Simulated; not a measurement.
Method: DFT PBE, scalar-relativistic, plane waves, PAW, and for the lanthanide a 4f-in-core norm-conserving potential. All cells share a 690 eV cutoff and Γ-centred k meshes spaced at most about 0.3 Å⁻¹ (about 0.25 or finer for metals, 2π included). No spin polarisation.

All energies are static (0 K, no zero-point motion).

**Question.** Which of these relaxed structures of HoSbTe3 is the lowest in energy?
A.

```xyz
5
Lattice="5.6532 0.0000 0.0000 0.0000 5.6532 0.0000 0.0000 0.0000 5.6532" Properties=species:S:1:pos:R:3 pbc="T T T"
Ho    2.8266    2.8266    2.8266
Sb    0.0000    0.0000    0.0000
Te    2.8266    0.0000    0.0000
Te    0.0000    2.8266    0.0000
Te    0.0000    0.0000    2.8266
```

B.

```xyz
5
Lattice="6.5086 0.0000 0.0000 -3.2543 5.6366 0.0000 0.0000 0.0000 5.7291" Properties=species:S:1:pos:R:3 pbc="T T T"
Ho    0.0000    0.0000    0.0000
Sb    0.0000    0.0000    2.8646
Te    3.2543    0.0000    2.8646
Te   -1.6271    2.8183    2.8646
Te    1.6271    2.8183    2.8646
```

C.

```xyz
5
Lattice="5.7670 0.0000 0.0000 0.0000 5.7670 0.0000 0.0000 0.0000 5.7670" Properties=species:S:1:pos:R:3 pbc="T T T"
Ho    2.8835    2.8835    2.8835
Sb    0.0000    0.0000    0.0000
Te    0.0000    2.8835    2.8835
Te    2.8835    0.0000    2.8835
Te    2.8835    2.8835    0.0000
```

**Answer.** C. The next of these, A, lies 95 meV/atom higher. Forms: C cubic perovskite type, Pm-3m; A cubic perovskite type, Pm-3m; B P6/mmm. Counting Sb or Te atoms around Ho (for each partner element, those within 1.25 times its shortest distance or 1.15 times the sum of covalent radii, where it is the nearest in units of that sum or under 1.3; the shortest distance is added where it exceeds 1.18 times the sum of covalent radii): C has Ho 6; A has Ho 12 from 4.0 Å; B has Ho 2. All come from invented guesses. The lowest form computed isn't among them: it has space group P4/mmm (No. 123), 33.8 Å³/atom and lies 105 meV/atom below the best shown.

Spin–orbit coupling, which can matter for Sb and Te, is left out. Cells relaxed within their symmetry can be saddle points. Some candidate types were left out of the draw beforehand, so a known form may be missing.

The lanthanide is trivalent by construction, without f bands, f moments or other valences.
